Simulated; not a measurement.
Base run

Input (lattice in Å, positions in fractions of it; a bare `kind: paw` takes the build's default datasets)
```yaml
crystal:
  lattice:
    - [4.397735, 0.002876, -0.009415]
    - [0.002876, 4.484597, -0.063997]
    - [-0.009415, -0.063997, 4.340968]
  atoms:
    - { symbol: Mn, position: [0.945849, 0.444678, 0.087952], spin: 5.0 }
    - { symbol: Cs, position: [1.439641, 0.964394, 0.584796] }
    - { symbol: F, position: [1.447621, 0.441026, 0.06253] }
    - { symbol: F, position: [0.957017, 0.951469, 0.096314] }
    - { symbol: F, position: [0.941198, 0.467196, 0.615259] }
kpoints:
  mp_grid: { grid: [2, 2, 2] }
hamiltonian:
  xc: pbe
  pseudopotentials: { kind: paw }
  hubbard: { sites: [{ species: Mn, l: d, u_eff: 4.0 }] }
scf:
  occupations: { method: fermi_dirac, width: 0.15 }
output:
  forces: true
  stress: true
  eigenvalues: true
magnetization:
  spin_polarized: true
```

These are results of a development build, PBE+U, plane waves, PAW datasets (generated soft set 1), not measurements.

The cutoff used is 420 eV.

The stress includes the program's correction for the finite plane-wave basis.

The base run takes the build's default projectors for U.

It gives a pressure of 0.93 GPa and an rms force of 0.443 eV/Å, with a gap of 3.24 eV on the mesh.

What changes with orthogonalised all-electron atomic projectors for U?

The pressure goes down by 0.02 GPa, the forces move by 2.4 meV/Å (rms), the gap increases by 0.01 eV.

What changes with atomic projectors for U?

The pressure rises by 0.70 GPa, the forces move by 38.3 meV/Å (rms), the gap goes down by 0.18 eV.

The k-mesh is coarse, so these values belong to this mesh and can lie far from the converged ones. A gap read on the mesh is an upper bound of this method's gap, since the mesh can miss a band edge. The cell is a model and need not be the structure known for this compound. Spin–orbit coupling is left out; with heavy elements it can shift the gap and split levels by tenths of an eV. With open shells the self-consistent state may not be the lowest one. Semilocal functionals give gaps that mostly lie well below measured ones.
